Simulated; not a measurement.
SrO in the CsCl-type structure, relaxed with r2SCAN, was run under altered settings. All numbers are computed, without spin polarisation but where a row says otherwise.

```yaml
crystal:
  lattice:
    - [3.10287, 0.00000, 0.00000]
    - [0.00000, 3.10287, 0.00000]
    - [0.00000, 0.00000, 3.10287]
  atoms:
    - { symbol: Sr, position: [0.00000, 0.00000, 0.00000] }
    - { symbol: O, position: [0.50000, 0.50000, 0.50000] }
```

The base run's other keys:
```yaml
kpoints:
  mp_grid: { grid: [4, 4, 4] }
hamiltonian:
  xc: hse06
scf:
  occupations: { method: fixed }
  n_extra_bands: 4
```

It takes 13 iterations with 587 plane waves at 420 eV and 10 k points, and leaves a mean stress of -0.26 GPa. The gap over this mesh is 4.322 eV.

Outcomes, with energy and stress as changes against the base:
```
                                  setting    outcome  ΔF (meV/atom)  Δ mean stress (GPa)  gap on the mesh (eV)  iterations
 PBE hybrid, exx coeff 0.2, omega 0.3 1/Å  converged              –                 +0.7                 3.804          11
    PBE hybrid, exx coeff 0.1, unscreened  converged              –                 +1.8                 3.685          11
 PBE hybrid, exx coeff 0.3, omega 0.5 1/Å  converged              –                 -0.1                 3.831          13
PBE hybrid, exx coeff -0.2, omega 0.5 1/Å    refused              –                    –                     –           –
            scf.occupations: gaussian 1.5  converged           -2.2                  0.0                 4.327          16
                   scf.mixing.beta: 0.005  converged            0.0                  0.0                 4.322          16
```
A dash marks a value that wasn't obtained or can't be compared. Stress is positive in compression.

- PBE hybrid, exx coeff 0.2, omega 0.3 1/Å. That is 20 % exact exchange, screened with ω = 0.3 1/Å, against HSE06's 25 % screened at 0.208 1/Å. The mean stress moves by +0.7 GPa and the gap on the mesh by -0.518 eV (to 3.804). Totals of different functionals aren't comparable.
- PBE hybrid, exx coeff 0.1, unscreened. That is 10 % exact exchange, at all ranges, against HSE06's 25 % screened at 0.208 1/Å. The mean stress moves by +1.8 GPa and the gap on the mesh by -0.636 eV (to 3.685). Totals of different functionals aren't comparable.
- PBE hybrid, exx coeff 0.3, omega 0.5 1/Å. That is 30 % exact exchange, screened with ω = 0.5 1/Å, against HSE06's 25 % screened at 0.208 1/Å. The mean stress moves by -0.1 GPa and the gap on the mesh by -0.491 eV (to 3.831). Totals of different functionals aren't comparable.
- PBE hybrid, exx coeff -0.2, omega 0.5 1/Å. The input is refused before any iteration. Error: invalid value for `hamiltonian.xc.exx.coeff`: must be finite and in (0, 1]; got -0.2
- scf.occupations: gaussian 1.5. The free energy moves by -2.2 meV an atom, the mean stress by 0.0 GPa and the gap on the mesh by +0.005 eV (to 4.327). The term −TS is -17.6 meV an atom. The width begins to be felt.

Within 1 meV an atom, 0.1 GPa and 0.005 eV of the base stay: scf.mixing.beta: 0.005.

The program warns that its thresholds are loose for a hybrid's stress.

The meshes of the hybrids are coarse, so their gaps aren't converged to the digits shown.

Run times: 6 of the runs behind this (inputs of 2 atoms) needed 15 to 18 s of wall time each (median 16 s), on 4 threads (processor not recorded). Of these: HSE06 single point, 15 s. Launch command: `dft run input.yaml --threads 4 --pin off --max-ram 3686MiB --backend cpu --events-out ev --progress --plain --runs-dir out`. The program was a development build.
